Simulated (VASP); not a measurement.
# Ni (Fm-3m) in VASP: single point with LDA

Aim: the single point of Ni with LDA.

Program: VASP 6.6.1. These are calculated values, not measurements. Logs are shortened: lines on timing, memory, paths and dates and some standing lists are left out, and cuts for length are marked.

## (1) The structure

Symmetry: Fm-3m, No. 225, cubic system. The conventional cell has a = 3.423 Å, b = 3.423 Å, c = 3.423 Å, α = 90.00°, β = 90.00°, γ = 90.00°. Ni (site symmetry m-3m) is surrounded by 12 Ni at 2.42 Å.

The cell was built by a generator and needn't be a form met in nature.

## (2) Single point, LDA, collinear spin, ferromagnetic start

INCAR

```
ALGO = Normal
EDIFF = 1E-6
ENCUT = 320
GGA = CA
ISIF = 2
ISMEAR = -1
ISPIN = 2
LASPH = True
LCHARG = False
LMAXMIX = 4
LORBIT = 11
LREAL = False
LWAVE = False
MAGMOM = 1 1 1 1 1 1 1 1 1 1 1 1 1 1 1 1 1 1 1 1 1 1 1 1 1 1 1 1 1 1 1 1
NBANDS = 186
NELM = 100
PREC = Accurate
SIGMA = 0.05
```

KPOINTS

```
k-points
0
Gamma
  5 5 5
```

POSCAR

```
Ni
1.0
    6.8460000000      0.0000000000      0.0000000000
    0.0000000000      6.8460000000      0.0000000000
    0.0000000000      0.0000000000      6.8460000000
Ni
32
Direct
    0.0000000000      0.0000000000      0.0000000000
    0.0000000000      0.0000000000      0.5000000000
    0.0000000000      0.5000000000      0.0000000000
    0.0000000000      0.5000000000      0.5000000000
    0.5000000000      0.0000000000      0.0000000000
    0.5000000000      0.0000000000      0.5000000000
    0.5000000000      0.5000000000      0.0000000000
    0.5000000000      0.5000000000      0.5000000000
    0.0000000000      0.2500000000      0.2500000000
    0.0000000000      0.2500000000      0.7500000000
    0.0000000000      0.7500000000      0.2500000000
    0.0000000000      0.7500000000      0.7500000000
    0.5000000000      0.2500000000      0.2500000000
    0.5000000000      0.2500000000      0.7500000000
    0.5000000000      0.7500000000      0.2500000000
    0.5000000000      0.7500000000      0.7500000000
    0.2500000000      0.0000000000      0.2500000000
    0.2500000000      0.0000000000      0.7500000000
    0.2500000000      0.5000000000      0.2500000000
    0.2500000000      0.5000000000      0.7500000000
    0.7500000000      0.0000000000      0.2500000000
    0.7500000000      0.0000000000      0.7500000000
    0.7500000000      0.5000000000      0.2500000000
    0.7500000000      0.5000000000      0.7500000000
    0.2500000000      0.2500000000      0.0000000000
    0.2500000000      0.2500000000      0.5000000000
    0.2500000000      0.7500000000      0.0000000000
    0.2500000000      0.7500000000      0.5000000000
    0.7500000000      0.2500000000      0.0000000000
    0.7500000000      0.2500000000      0.5000000000
    0.7500000000      0.7500000000      0.0000000000
    0.7500000000      0.7500000000      0.5000000000
```

Potentials or basis: VASP PAW LDA potentials, release 64 (Ni).

Command:

```bash
cat potpaw_LDA.64/Ni/POTCAR > POTCAR
mpirun -np 1 vasp_std > vasp.out
```

OUTCAR:

```text
EDIFF = 1E-6
   ENCUT = 320
   GGA = CA
   ISIF = 2
   ISMEAR = -1
   ISPIN = 2
   LASPH = True
   LORBIT = 11
   LREAL = False
   NELM = 100
   PREC = Accurate

 ion  position               nearest neighbor table
   1  0.000  0.000  0.000-   9 2.42  10 2.42  11 2.42  12 2.42  17 2.42  18 2.42  21 2.42  22 2.42
                            25 2.42  27 2.42  29 2.42  31 2.42
   2  0.000  0.000  0.500-   9 2.42  10 2.42  11 2.42  12 2.42  17 2.42  18 2.42  21 2.42  22 2.42
                            26 2.42  28 2.42  30 2.42  32 2.42
   3  0.000  0.500  0.000-   9 2.42  10 2.42  11 2.42  12 2.42  19 2.42  20 2.42  23 2.42  24 2.42
                            25 2.42  27 2.42  29 2.42  31 2.42
   4  0.000  0.500  0.500-   9 2.42  10 2.42  11 2.42  12 2.42  19 2.42  20 2.42  23 2.42  24 2.42
                            26 2.42  28 2.42  30 2.42  32 2.42
   5  0.500  0.000  0.000-  13 2.42  14 2.42  15 2.42  16 2.42  17 2.42  18 2.42  21 2.42  22 2.42
                            25 2.42  27 2.42  29 2.42  31 2.42
   6  0.500  0.000  0.500-  13 2.42  14 2.42  15 2.42  16 2.42  17 2.42  18 2.42  21 2.42  22 2.42
                            26 2.42  28 2.42  30 2.42  32 2.42
   7  0.500  0.500  0.000-  13 2.42  14 2.42  15 2.42  16 2.42  19 2.42  20 2.42  23 2.42  24 2.42
                            25 2.42  27 2.42  29 2.42  31 2.42
   8  0.500  0.500  0.500-  13 2.42  14 2.42  15 2.42  16 2.42  19 2.42  20 2.42  23 2.42  24 2.42
                            26 2.42  28 2.42  30 2.42  32 2.42
   9  0.000  0.250  0.250-   1 2.42   2 2.42   3 2.42   4 2.42  17 2.42  19 2.42  21 2.42  23 2.42
[... 33 lines left out ...]
  26  0.250  0.250  0.500-   2 2.42   4 2.42   6 2.42   8 2.42   9 2.42  10 2.42  13 2.42  14 2.42
                            17 2.42  18 2.42  19 2.42  20 2.42
  27  0.250  0.750  0.000-   1 2.42   3 2.42   5 2.42   7 2.42  11 2.42  12 2.42  15 2.42  16 2.42
                            17 2.42  18 2.42  19 2.42  20 2.42
  28  0.250  0.750  0.500-   2 2.42   4 2.42   6 2.42   8 2.42  11 2.42  12 2.42  15 2.42  16 2.42
                            17 2.42  18 2.42  19 2.42  20 2.42
  29  0.750  0.250  0.000-   1 2.42   3 2.42   5 2.42   7 2.42   9 2.42  10 2.42  13 2.42  14 2.42
                            21 2.42  22 2.42  23 2.42  24 2.42
  30  0.750  0.250  0.500-   2 2.42   4 2.42   6 2.42   8 2.42   9 2.42  10 2.42  13 2.42  14 2.42
                            21 2.42  22 2.42  23 2.42  24 2.42
  31  0.750  0.750  0.000-   1 2.42   3 2.42   5 2.42   7 2.42  11 2.42  12 2.42  15 2.42  16 2.42
                            21 2.42  22 2.42  23 2.42  24 2.42
  32  0.750  0.750  0.500-   2 2.42   4 2.42   6 2.42   8 2.42  11 2.42  12 2.42  15 2.42  16 2.42
                            21 2.42  22 2.42  23 2.42  24 2.42

  LATTYP: Found a simple cubic cell.
 ALAT       =     6.8460000000

  Lattice vectors:

 A1 = (   6.8460000000,   0.0000000000,   0.0000000000)
 A2 = (   0.0000000000,   6.8460000000,   0.0000000000)
[... 203 lines left out ...]

 E-fermi :  10.2508     XC(G=0): -14.1058

 val. band max:       10.2488453417   @ k =   0.2000   0.2000   0.0000
 cond. band min:      10.2609030822   @ k =   0.4000   0.2000   0.0000
 fundamental gap:      0.0120577405
 Fermi energy:        10.2508199567

 spin component 1

 k-point     1 :       0.0000    0.0000    0.0000
  band No.  band energies     occupation
      1       0.6762      1.00000
      2       3.7069      1.00000
      3       3.7069      1.00000
      4       3.7069      1.00000
      5       3.7069      1.00000
      6       3.7069      1.00000
[... 1739 lines left out ...]
    171      11.4742      0.00000
    172      12.0875      0.00000
 Fermi energy:        10.2508199567

 spin component 2

 k-point     1 :       0.0000    0.0000    0.0000
  band No.  band energies     occupation
      1       0.7246      1.00000
      2       3.7888      1.00000
      3       3.7888      1.00000
      4       3.7888      1.00000
      5       3.7888      1.00000
      6       3.7888      1.00000
[... 1739 lines left out ...]
    171      11.9037      0.00000
    172      12.4915      0.00000
 [bands above 172 left out]

------------------------ aborting loop because EDIFF is reached ----------------------------------------

  FORCE on cell =-STRESS in cart. coord.  units (eV):
  Direction    XX          YY          ZZ          XY          YZ          ZX
  --------------------------------------------------------------------------------------
  -------------------------------------------------------------------------------------
  Total       -0.0196828     -0.0196828     -0.0196828      0.0000000      0.0000000      0.0000000
  in kB       -0.0982847     -0.0982847     -0.0982847      0.0000000      0.0000000      0.0000000
  external PRESSURE =      -0.0982847 kB  Pullay stress =       0.0000000 kB

 VOLUME and BASIS-vectors are now :
 -----------------------------------------------------------------------------
  energy-cutoff  :      320.00
  volume of cell :      320.86
      direct lattice vectors                 reciprocal lattice vectors
     6.846000000  0.000000000  0.000000000     0.146070698  0.000000000  0.000000000
     0.000000000  6.846000000  0.000000000     0.000000000  0.146070698  0.000000000
     0.000000000  0.000000000  6.846000000     0.000000000  0.000000000  0.146070698

 POSITION                                       TOTAL-FORCE (eV/Angst)
 -----------------------------------------------------------------------------------
      0.00000      0.00000      0.00000        -0.000000      0.000000     -0.000000
      0.00000      0.00000      3.42300         0.000000     -0.000000      0.000000
      0.00000      3.42300      0.00000         0.000000      0.000000      0.000000
      0.00000      3.42300      3.42300        -0.000000     -0.000000     -0.000000
      3.42300      0.00000      0.00000         0.000000     -0.000000      0.000000
      3.42300      0.00000      3.42300         0.000000      0.000000     -0.000000
[... 24 lines left out ...]
      5.13450      5.13450      0.00000         0.000000      0.000000      0.000000
      5.13450      5.13450      3.42300        -0.000000      0.000000     -0.000000
 -----------------------------------------------------------------------------------
    total drift:                               -0.000000      0.000000      0.000000

  FREE ENERGIE OF THE ION-ELECTRON SYSTEM (eV)
  ---------------------------------------------------
  free  energy   TOTEN  =      -211.1255000036 eV

  energy  without entropy=     -210.6793407478  energy(sigma->0) =     -210.90242038

 total charge

# of ion       s       p       d       tot
------------------------------------------
    1        0.536   0.574   8.355   9.465
    2        0.536   0.574   8.355   9.465
    3        0.536   0.574   8.355   9.465
    4        0.536   0.574   8.355   9.465
    5        0.536   0.574   8.355   9.465
    6        0.536   0.574   8.355   9.465
[... 24 lines left out ...]
   31        0.536   0.574   8.355   9.465
   32        0.536   0.574   8.355   9.465
--------------------------------------------------
tot         17.167  18.381 267.347 302.895

 magnetization (x)

# of ion       s       p       d       tot
------------------------------------------
    1       -0.005  -0.018   0.619   0.596
    2       -0.005  -0.018   0.619   0.596
    3       -0.005  -0.018   0.619   0.596
    4       -0.005  -0.018   0.619   0.596
    5       -0.005  -0.018   0.619   0.596
    6       -0.005  -0.018   0.619   0.596
[... 24 lines left out ...]
   31       -0.005  -0.018   0.619   0.596
   32       -0.005  -0.018   0.619   0.596
--------------------------------------------------
tot         -0.149  -0.583  19.797  19.066
```

OSZICAR:

```text
N       E                     dE             d eps       ncg     rms          rms(c)
DAV:   1     0.227860877307E+04    0.22786E+04   -0.96649E+04  7440   0.179E+03
DAV:   2     0.183282688425E+02   -0.22603E+04   -0.21979E+04  7440   0.424E+02
DAV:   3    -0.234831405714E+03   -0.25316E+03   -0.21816E+03  7462   0.173E+02
DAV:   4    -0.245968572012E+03   -0.11137E+02   -0.10654E+02  8308   0.388E+01
DAV:   5    -0.246266446005E+03   -0.29787E+00   -0.29666E+00  9056   0.579E+00    0.621E+01
DAV:   6    -0.220148719853E+03    0.26118E+02   -0.39517E+02  7804   0.101E+02    0.320E+01
DAV:   7    -0.211834266854E+03    0.83145E+01   -0.61310E+01  7878   0.404E+01    0.121E+01
DAV:   8    -0.211237950698E+03    0.59632E+00   -0.10069E+00  8406   0.399E+00    0.499E+00
DAV:   9    -0.211146633452E+03    0.91317E-01   -0.63911E-02  8974   0.768E-01    0.156E+00
DAV:  10    -0.211126644959E+03    0.19988E-01   -0.95193E-03  8548   0.311E-01    0.316E-01
DAV:  11    -0.211125667054E+03    0.97791E-03   -0.19804E-03  8084   0.172E-01    0.114E-01
DAV:  12    -0.211125507327E+03    0.15973E-03   -0.16176E-04  9204   0.462E-02    0.701E-02
DAV:  13    -0.211125502364E+03    0.49629E-05   -0.25631E-05  8106   0.154E-02    0.226E-02
DAV:  14    -0.211125500170E+03    0.21934E-05   -0.43837E-06  6428   0.102E-02    0.938E-03
DAV:  15    -0.211125500004E+03    0.16678E-06   -0.53043E-07  3792   0.364E-03
   1 F= -.21112550E+03 E0= -.21090242E+03  d E =-.446159E+00  mag=    19.0656
```

stdout:

```text
POSCAR found type information on POSCAR Ni
 POSCAR found :  1 types and      32 ions
 scaLAPACK will be used
 -----------------------------------------------------------------------------
|                                                                             |
|                                                                             |
|     You have a (more or less) 'large supercell' and for larger cells it     |
|     might be more efficient to use real-space projection operators.         |
|     Therefore, try LREAL= Auto in the INCAR file.                           |
|     Mind: For very accurate calculation, you might also keep the            |
|     reciprocal projection scheme (i.e. LREAL=.FALSE.).                      |
|                                                                             |
 -----------------------------------------------------------------------------

 LDA part: xc-table for (Slater(with rela. corr.)+CA(PZ))
 , standard interpolation
 POSCAR, INCAR and KPOINTS ok, starting setup
 FFT: planning ... GRIDC
 FFT: planning ... GRID_SOFT
 FFT: planning ... GRID
 WAVECAR not read
 entering main loop
```

Run time: 7.8 min. Hardware: 1 thread of AMD EPYC 9R45 (Zen 5), shared host; peak memory 0.45 GiB.

Results:

```
Free energy                                           : -211.1255 eV
Pressure                                              : 0.0 GPa
Band gap on the k mesh                                : none (metal or under the smearing width)
Net moment                                            : 19.07 μB per cell
Site moments                                          : Ni +0.60 μB
Valence electrons inside the program's atomic spheres : Ni 9.46
```

Levels at points of the mesh, in eV from the Fermi level:
Spin up:
```csv
k point,band 168,band 169,band 170,band 171,band 172,band 173
"(0.00, 0.00, 0.00)",-0.31,-0.31,-0.31,-0.31,1.21,1.21
```
Spin down:
```tsv
k point	band 147	band 148	band 149	band 150	band 151	band 152	band 153	band 154
(0.00, 0.00, 0.00)	-0.30	-0.30	0.13	0.13	0.13	0.16	0.16	0.16
```

Caveat: the cutoff is under 1.25 times the usual one of these potentials, so pressure, stress and relaxed cells hold a basis-set (Pulay) error.
